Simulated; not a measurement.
# KBiS2 (NaFeO2 type): equation of state

One table from this session's results is given with a row withheld; the runs are named, their logs left out.

Method: DFT PBEsol, scalar-relativistic, plane waves, PAW.

### The system as given

The structure is trigonal, space group R-3m (No. 166). Conventional cell: a = 4.089 Å, b = 4.089 Å, c = 22.015 Å, α = 90.00°, β = 90.00°, γ = 120.00°. Around K (site symmetry -3m) lie 6 S at 3.16 Å. Around Bi (site symmetry -3m) lie 6 S at 2.83 Å. S (site symmetry 3m) is surrounded by 3 Bi at 2.83 Å and 3 K at 3.16 Å.

As a file:

```
K Bi S
1.0
     2.04459    1.18044    7.33824
    -2.04459    1.18044    7.33824
     0.00000   -2.36089    7.33824
K Bi S
1 1 2
Cartesian
  0.0000 0.0000 11.0074
  0.0000 0.0000 0.0000
  0.0000 0.0000 5.7715
  0.0000 0.0000 16.2432
```

This cell comes from an earlier session at PBEsol: 26.567 Å³/atom at 0.00 GPa, on a 10×10×10 mesh.

Volume factors to run: 0.980, 1.020, 0.960, 1.040.

Set-up of the first run:

Contents of input.yaml:

```yaml
crystal:
  lattice:
    - [2.0308680368, 1.1725222077, 7.2889916138]
    - [-2.0308680368, 1.1725222077, 7.2889916138]
    - [0.0, -2.3450444155, 7.2889916138]
  atoms:
    - { symbol: K, position: [0.5, 0.5, 0.5] }
    - { symbol: Bi, position: [0.0, 0.0, 0.0] }
    - { symbol: S, position: [0.262167488, 0.262167488, 0.262167488] }
    - { symbol: S, position: [0.737832512, 0.737832512, 0.737832512] }
basis:
  ecutwfc: 420
  ecutrho_ratio: 4
kpoints:
  mp_grid: { grid: [10, 10, 10] }
hamiltonian:
  xc: pbesol
scf:
  occupations: { method: gaussian, width: 0.05 }
output:
  forces: true
  stress: true
  eigenvalues: true
relax:
  f_tol: 0.01
  max_steps: 40
  cell: { stress_tol: 0.1, fix: [volume] }
```

Run with:

```bash
$ dft run input.yaml --threads 4 --pin off --max-ram 4096MiB --backend cpu --events-out ev --progress --plain --runs-dir out
```

Among the steps run: At 0.980 of the relaxed volume; Scaling the volume by 1.020; Scaling the volume by 0.960; At 1.040 of the relaxed volume.

One of the session's tables, all rows but one given; the rest of the session is left out.

It belongs to the step «Energy and pressure against volume». 

| volume (Å³/atom) | energy (meV/atom) | pressure (GPa) | gap (eV) |
| --- | --- | --- | --- |
| 25.504 | 6.01 | 1.89 | 1.47 |
| 26.035 | 1.45 | 0.91 | 1.44 |
| 26.567 | 0.00 | 0.00 | 1.41 |
| 27.098 | ? | ? | ? |
| 27.629 | 5.12 | -1.49 | 1.36 |

**Question.** Estimate the row for volume (Å³/atom) = 27.098.

Worked estimate for «energy (meV/atom)». A straight line through the neighbours (26.567, 0.00) and (27.629, 5.12) gives 0.00 + (5.12 − 0.00) × (27.098 − 26.567) / (27.629 − 26.567) = 2.56; a parabola fitted to 3 rows on both sides gives 1.23.

The run gave: energy (meV/atom): 1.33; pressure (GPa): -0.79; gap (eV): 1.39. In «energy (meV/atom)» the line misses by +1.23 and the parabola by -0.10.

Wall-clock times with 4 atoms in the input, where recorded: PBEsol fixed-volume relaxation (4 runs), 29 to 36 s each; PBEsol single point, 37 s. They ran on 4 threads of Arm Neoverse N1. This isn't a like-for-like benchmark. The hosts were shared, so the times are rough. The program was a development build.
